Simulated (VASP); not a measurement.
A run of VASP 6.6.1:

Contents of INCAR:

```
PREC     = Accurate       # precision mode
ENCUT    = 520            # plane-wave cutoff, eV
EDIFF    = 1E-6           # SCF threshold, eV
ISMEAR   = 0              # smearing method
SIGMA    = 0.05           # smearing width, eV
LREAL    = False          # projectors in reciprocal space
LASPH    = True           # aspherical terms in the spheres
NELM     = 60             # most SCF steps
ALGO     = Fast           # electronic algorithm
ISIF     = 2              # what is computed and relaxed
LWAVE    = False          # write WAVECAR
LCHARG   = True           # write CHGCAR
GGA      = PS             # functional
LELF     = True           # ELF
LVHAR    = True         
NBANDS   = 25             # bands
```

Contents of KPOINTS:

```
Automatic mesh
0
Gamma
  4 4 4
```

POSCAR

```
ThN
1.0
    4.1713684900      0.0000000000      0.0000000000
    0.0000000000      4.1713684900      0.0000000000
    0.0000000000      0.0000000000      6.1104968893
Th N
2 2
Direct
    0.5000000000      0.0000000000      0.1759582563
    0.0000000000      0.5000000000      0.8240417437
    0.0000000000      0.0000000000      0.0000000000
    0.5000000000      0.5000000000      0.0000000000
```

Potentials or basis: VASP PAW PBE potentials, release 64 (Th, N).

The run is started by

```bash
$ cat potpaw_PBE.64/Th/POTCAR potpaw_PBE.64/N/POTCAR > POTCAR
$ mpirun -np 1 vasp_std > vasp.out
```

Hardware: 1 thread of Intel(R) Xeon(R) 6975P-C (Granite Rapids), with other jobs on the host.

Task: Estimate the wall time of this run.

Result: Wall time 78 s on 1 thread of Intel(R) Xeon(R) 6975P-C (Granite Rapids), on a shared host, peak memory 0.25 GiB. Counts: scf iterations 51, k points 18.
